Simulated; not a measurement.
**Calculated with an electronic-structure code: Al₂CdO₄, relaxation**

Launch command:

```bash
dft run input.yaml --threads 2 --pin off --max-ram 3584MiB --backend cpu --events-out ev --progress --plain --runs-dir out
```

The input file (plane waves):

```yaml
crystal:
  lattice:
    - [0.0, 4.276443, 4.276443]
    - [4.276443, 0.0, 4.276443]
    - [4.276443, 4.276443, 0.0]
  atoms:
    - { symbol: Cd, position: [0.0, 0.0, 0.0] }
    - { symbol: Cd, position: [0.25, 0.25, 0.25] }
    - { symbol: Al, position: [0.625, 0.625, 0.625] }
    - { symbol: Al, position: [0.125, 0.625, 0.625] }
    - { symbol: Al, position: [0.625, 0.625, 0.125] }
    - { symbol: Al, position: [0.625, 0.125, 0.625] }
    - { symbol: O, position: [0.375, 0.375, 0.375] }
    - { symbol: O, position: [0.375, 0.875, 0.875] }
    - { symbol: O, position: [0.375, 0.375, 0.875] }
    - { symbol: O, position: [0.875, 0.375, 0.875] }
    - { symbol: O, position: [0.875, 0.375, 0.375] }
    - { symbol: O, position: [0.875, 0.875, 0.875] }
    - { symbol: O, position: [0.375, 0.875, 0.375] }
    - { symbol: O, position: [0.875, 0.875, 0.375] }
  symmetry: { tolerance: 0.0003 }
kpoints:
  mp_grid: { grid: [5, 5, 5], shift: [0, 0, 0] }
magnetization:
  spin_polarized: false
scf:
  occupations: { method: fermi_dirac, width: 0.0182 }
  lower_state_search: "off"
hamiltonian:
  pseudopotentials: { kind: paw }
  xc: pbe
basis:
  ecutwfc: 420
  fft_grid_basis: typed
relax:
  max_steps: 80
output:
  forces: true
  stress: true
  eigenvalues: true
  bader: true
  populations: true
  elf: true
  write_potential: true
  volumetric_format: npy
  dos:
    e_range: [-12, 8]
    de: 0.05
    projected: { site_lists: { Al: [Al], Cd: [Cd], O: [O] } }
checkpoint:
  read: saved_state
```

Origin of the cell: a known structure type with other elements, at an estimated volume, so it need not be a known compound.

The saved state is a converged single point of the same cell.

Steps:

```csv
step,ΔF (meV/atom),max force component (eV/Å),SCF iterations,step was
1,0.0,6.063,6,accepted
2,-747.4,1.901,5,accepted
3,-846.6,0.062,5,accepted
4,-846.6,0.062,4,accepted
5,-846.7,0.001,4,accepted
6,-846.7,0.001,2,accepted
```

Step 1, with forces in eV/Å:

```xyz
14
Lattice="0.000 4.276 4.276 4.276 0.000 4.276 4.276 4.276 0.000" Properties=species:S:1:pos:R:3:forces:R:3 pbc="T T T" step=1
Cd    0.000    0.000    0.000    0.000    0.000    0.000
Cd    2.138    2.138    2.138    0.000    0.000    0.000
Al    5.346    5.346    5.346    0.000    0.000    0.000
Al    5.346    3.207    3.207    0.000    0.000    0.000
Al    3.207    3.207    5.346    0.000    0.000    0.000
Al    3.207    5.346    3.207    0.000    0.000    0.000
O     3.207    3.207    3.207    6.063    6.063    6.063
O     7.484    5.346    5.346   -6.063    6.063    6.063
O     5.346    5.346    3.207   -6.063   -6.063    6.063
O     5.346    7.484    5.346    6.063   -6.063    6.063
O     3.207    5.346    5.346    6.063   -6.063   -6.063
O     7.484    7.484    7.484   -6.063   -6.063   -6.063
O     5.346    3.207    5.346   -6.063    6.063   -6.063
O     5.346    5.346    7.484    6.063    6.063   -6.063
```

Step 2, with forces in eV/Å:

```xyz
14
Lattice="0.000 4.276 4.276 4.276 0.000 4.276 4.276 4.276 0.000" Properties=species:S:1:pos:R:3:forces:R:3 pbc="T T T" step=2
Cd    0.000    0.000    0.000    0.000    0.000    0.000
Cd    2.138    2.138    2.138    0.000    0.000    0.000
Al    5.346    5.346    5.346    0.000    0.000    0.000
Al    5.346    3.207    3.207    0.000    0.000    0.000
Al    3.207    3.207    5.346    0.000    0.000    0.000
Al    3.207    5.346    3.207    0.000    0.000    0.000
O     3.320    3.320    3.320    1.901    1.901    1.901
O     7.371    5.458    5.458   -1.901    1.901    1.901
O     5.233    5.233    3.320   -1.901   -1.901    1.901
O     5.458    7.371    5.458    1.901   -1.901    1.901
O     3.320    5.233    5.233    1.901   -1.901   -1.901
O     7.371    7.371    7.371   -1.901   -1.901   -1.901
O     5.233    3.320    5.233   -1.901    1.901   -1.901
O     5.458    5.458    7.371    1.901    1.901   -1.901
```

Step 3, with forces in eV/Å:

```xyz
14
Lattice="0.000 4.276 4.276 4.276 0.000 4.276 4.276 4.276 0.000" Properties=species:S:1:pos:R:3:forces:R:3 pbc="T T T" step=3
Cd    0.000    0.000    0.000    0.000    0.000    0.000
Cd    2.138    2.138    2.138    0.000    0.000    0.000
Al    5.346    5.346    5.346    0.000    0.000    0.000
Al    5.346    3.207    3.207    0.000    0.000    0.000
Al    3.207    3.207    5.346    0.000    0.000    0.000
Al    3.207    5.346    3.207    0.000    0.000    0.000
O     3.380    3.380    3.380    0.062    0.062    0.062
O     7.312    5.518    5.518   -0.062    0.062    0.062
O     5.173    5.173    3.380   -0.062   -0.062    0.062
O     5.518    7.312    5.518    0.062   -0.062    0.062
O     3.380    5.173    5.173    0.062   -0.062   -0.062
O     7.312    7.312    7.312   -0.062   -0.062   -0.062
O     5.173    3.380    5.173   -0.062    0.062   -0.062
O     5.518    5.518    7.312    0.062    0.062   -0.062
```

Step 4, with forces in eV/Å:

```xyz
14
Lattice="0.000 4.276 4.276 4.276 0.000 4.276 4.276 4.276 0.000" Properties=species:S:1:pos:R:3:forces:R:3 pbc="T T T" step=4
Cd    0.000    0.000    0.000    0.000    0.000    0.000
Cd    2.138    2.138    2.138    0.000    0.000    0.000
Al    5.346    5.346    5.346    0.000    0.000    0.000
Al    5.346    3.207    3.207    0.000    0.000    0.000
Al    3.207    3.207    5.346    0.000    0.000    0.000
Al    3.207    5.346    3.207    0.000    0.000    0.000
O     3.380    3.380    3.380    0.062    0.062    0.062
O     7.312    5.518    5.518   -0.062    0.062    0.062
O     5.173    5.173    3.380   -0.062   -0.062    0.062
O     5.518    7.312    5.518    0.062   -0.062    0.062
O     3.380    5.173    5.173    0.062   -0.062   -0.062
O     7.312    7.312    7.312   -0.062   -0.062   -0.062
O     5.173    3.380    5.173   -0.062    0.062   -0.062
O     5.518    5.518    7.312    0.062    0.062   -0.062
```

Step 6, with forces in eV/Å:

```xyz
14
Lattice="0.000 4.276 4.276 4.276 0.000 4.276 4.276 4.276 0.000" Properties=species:S:1:pos:R:3:forces:R:3 pbc="T T T" step=6
Cd    0.000    0.000    0.000    0.000    0.000    0.000
Cd    2.138    2.138    2.138    0.000    0.000    0.000
Al    5.346    5.346    5.346    0.000    0.000    0.000
Al    5.346    3.207    3.207    0.000    0.000    0.000
Al    3.207    3.207    5.346    0.000    0.000    0.000
Al    3.207    5.346    3.207    0.000    0.000    0.000
O     3.382    3.382    3.382    0.001    0.001    0.001
O     7.310    5.520    5.520   -0.001    0.001    0.001
O     5.171    5.171    3.382   -0.001   -0.001    0.001
O     5.520    7.310    5.520    0.001   -0.001    0.001
O     3.382    5.171    5.171    0.001   -0.001   -0.001
O     7.310    7.310    7.310   -0.001   -0.001   -0.001
O     5.171    3.382    5.171   -0.001    0.001   -0.001
O     5.520    5.520    7.310    0.001    0.001   -0.001
```

* Free energy lowered by: 846.7 meV/atom
* Final pressure: -5.03 GPa
* Relaxation steps listed: 6
* Gap on the mesh: 2.53 eV

Caveats: the SCF threshold is looser than advised for a stress; the given cell is far from equilibrium, with atoms too close or a volume far off; the relaxation held the start's symmetry, so the end may be a saddle point.

It ran for 61 s on 2 threads of Arm Neoverse V2, on a shared host, peak memory 0.5 GiB, from a saved density.
